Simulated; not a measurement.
# CuMo7 under compression: one row to predict

The cell was found from a proposed guess, not taken from experiment.

Theory: DFT PBE, scalar-relativistic, plane waves, PAW. Settings of the last relaxation (8-atom cell): 420 eV, 12×12×2 k points, Gaussian smearing of 0.10 eV, no spin polarisation.

```
CELL_PARAMETERS angstrom
1.58377 -2.19784 0.00000
1.58377 2.19784 0.00000
0.00000 0.00000 17.69579
ATOMIC_POSITIONS crystal
Cu 0.00000 0.00000 0.00000
Mo 0.50000 0.50000 0.37243
Mo 0.00000 0.00000 0.50000
Mo 0.50000 0.50000 0.62757
Mo 0.50000 0.50000 0.87971
Mo 0.50000 0.50000 0.12029
Mo 0.00000 0.00000 0.75474
Mo 0.00000 0.00000 0.24526
```

The cell was set to several volumes, with shape and atoms relaxed at each where symmetry leaves them free. Pressure is positive in compression, and energies count from the lowest row. No row has a gap on its mesh.

```
row  V (Å³/atom)  P (GPa)  ΔE (meV/atom)
  1       13.551    40.41          207.8
  2       14.013        ?              ?
  3       14.475    16.94           46.1
  4       14.937     7.77           10.8
  5       15.399     0.00            0.0
  6       15.861    -6.59            9.8
  7       16.323   -12.09           37.0
  8       16.939   -17.97           95.4
```

**Question.** Find B = −V·ΔP/ΔV from rows 4 and 6 and from rows 1 and 3, and from the two its slope B′ and its value B0 at zero pressure.

**Answer.** Rows 4 and 6 give −(14.937 + 15.861)/2 × (-6.59 − (7.77))/(15.861 − 14.937) = 239.3 GPa at a mean pressure of 0.59 GPa. Rows 1 and 3 give −(13.551 + 14.475)/2 × (16.94 − (40.41))/(14.475 − 13.551) = 355.9 GPa at a mean pressure of 28.67 GPa. So B′ = (355.9 − 239.3)/(28.67 − (0.59)) = 4.15 and B0 = 239.3 − 4.15 × (0.59) = 236.9 GPa. A third-order Birch–Murnaghan fit to all the energies gives B0 = 236.8 GPa and B′ = 4.6.

**Question.** Estimate the pressure and energy of row 2.

**Answer.** From row 5, V0 = 15.399 × (1 + (0.00)/236.9) = 15.399 Å³/atom. Murnaghan's form P = (B0/B′)·[(V0/V)^B′ − 1] gives (236.9/4.15) × [(15.399/14.013)^4.15 − 1] = 27.35 GPa; the computed pressure is 27.73 GPa, so the estimate is off by -0.38 GPa. The work of compression from row 3, with the mean of the two pressures, gives ΔE = 46.1 + (27.35 + 16.94)/2 × (14.475 − 14.013)/160.2 × 1000 = 110.0 meV/atom (1 eV/Å³ = 160.2 GPa); the computed value is 110.1 meV/atom.

All volumes keep the k mesh of the relaxed cell. A later test with randomly moved atoms came back to the same energy, though modes that don't fit the test's cell weren't probed.

Wall times with 8 atoms in the input, where recorded: PBE cell relaxation (2 runs), 45 s to 3.2 min each; PBE fixed-volume relaxation (7 runs), 2.8 to 4.2 min each. They ran on one thread of Intel Xeon at 2.7 GHz. Launch command: `dft run input.yaml --threads 1 --pin off --max-ram 2560MiB --backend cpu --events-out ev --progress --plain --runs-dir out`. This isn't a like-for-like benchmark. The hosts were shared, and the program was a development build.
